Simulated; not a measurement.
# Formation energy of CsAu (CsCl type)

```yaml
crystal:
  lattice:
    - [4.37190, 0.00000, 0.00000]
    - [0.00000, 4.37190, 0.00000]
    - [0.00000, 0.00000, 4.37190]
  atoms:
    - { symbol: Cs, position: [0.00000, 0.00000, 0.00000] }
    - { symbol: Au, position: [0.50000, 0.50000, 0.50000] }
```

The cell comes from a relaxation on PAW files under the same functional, begun from a prototype that needn't be the stable phase.

Computed with an electronic-structure code; functional PBE, scalar-relativistic. Settings: a Γ-centred 8×8×8 k mesh, Fermi–Dirac smearing of 0.05 eV, no spin polarisation. Methods: LAPW: all electrons, basis error target 0.5 meV/atom; PAW: frozen-core files, cutoff 420 eV.

The elements are taken as Au fcc, Cs bcc, each relaxed on PAW files under the same functional and computed by the same method as the compound; zero-point and thermal terms are left out.

Spin–orbit coupling is left out, which matters for the heavy atoms.

(1) Give the formation energy by each method, with the residual pressure at this cell and the LAPW gap.

(2) Give the LAPW value for one formula unit in kJ/mol.

(3) How does the cell move when LAPW relaxes it further?

(4) What Bader charges does the PAW density give?

## Answers

(1) 

```tsv
method	ΔE(formation) (eV/atom)	P at this cell (GPa)	gap (eV)
LAPW	-0.323	0.00	1.08
PAW	-0.323	0.00	–
```

(2) -0.323 eV/atom × 2 atoms × 96.485 kJ/(mol·eV) = -62.3 kJ/mol, at zero temperature and without zero-point motion.

(3) It takes no step: the LAPW pressure of 0.00 GPa and the forces already lie within the run's tolerances.

(4) Cs1 +0.76 e, Au2 -0.76 e.

Time and hardware: 3 timed runs behind this (inputs of 2 atoms) took 14 to 22 s of wall time each, on one thread of Arm Neoverse V1. Launch command: `dft run input.yaml --threads 1 --pin off --max-ram 2048MiB --backend cpu --events-out ev --progress --plain --runs-dir out`. The hosts were shared with other jobs. The program was a development build.
